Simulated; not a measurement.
## Structures of Na₄HgP₂: which is lowest?

Plane-wave DFT with scalar-relativistic PAW potentials, cutoff 420 eV, Γ-centred meshes chosen by cell and gap, Gaussian smearing with energies taken to zero width. Every cell was relaxed (cell and atoms) in a run of its own, within the symmetry of its start. Functional: PBE.

Relaxed structures (starts from databases or built by putting these elements on another compound's sites):
A. I4/mmm, 7 atoms in the computed cell, a = 5.593 Å, c = 13.669 Å; sites (symmetry × multiplicity) Na 4mm × 4 + mmm. × 4, Hg 4/mmm × 2, P 4mm × 4; start: built
B. P4/mmm, 7 atoms in the computed cell, a = 7.373 Å, c = 3.138 Å; sites (symmetry × multiplicity) Na m.2m × 4, Hg 4/mmm × 1, P mmm. × 2; start: built

Question: Rank them by energy. Could pressure change the order?

Answer:
| structure | group | E − E(lowest) (meV/atom) | V (Å³/atom) | gap on mesh (eV) |
| --- | --- | --- | --- | --- |
| B | P4/mmm | 0.0 | 24.37 | 0.00 |
| A | I4/mmm | 18.7 | 30.54 | 0.00 |

B is lowest, 19 meV/atom under A. The lowest is also the densest of these, so pressure wouldn't bring one of the others in at first order. Other structures may lie lower than all of these, and vibrations aren't counted.

Spin-orbit coupling is left out, which matters for the bands of heavy elements.

Cost: of two timed runs behind this (PBE cell relaxation; inputs of 7 atoms), the shorter needed 2.5 min of wall time and the longer 3.5 min, on one thread of Arm Neoverse V1 or Intel Xeon at 2.7 GHz. Launch command: `dft run input.yaml --threads 1 --pin off --max-ram 2560MiB --backend cpu --events-out ev --progress --plain --runs-dir out`. The hosts were shared with other jobs. The program was a development build.
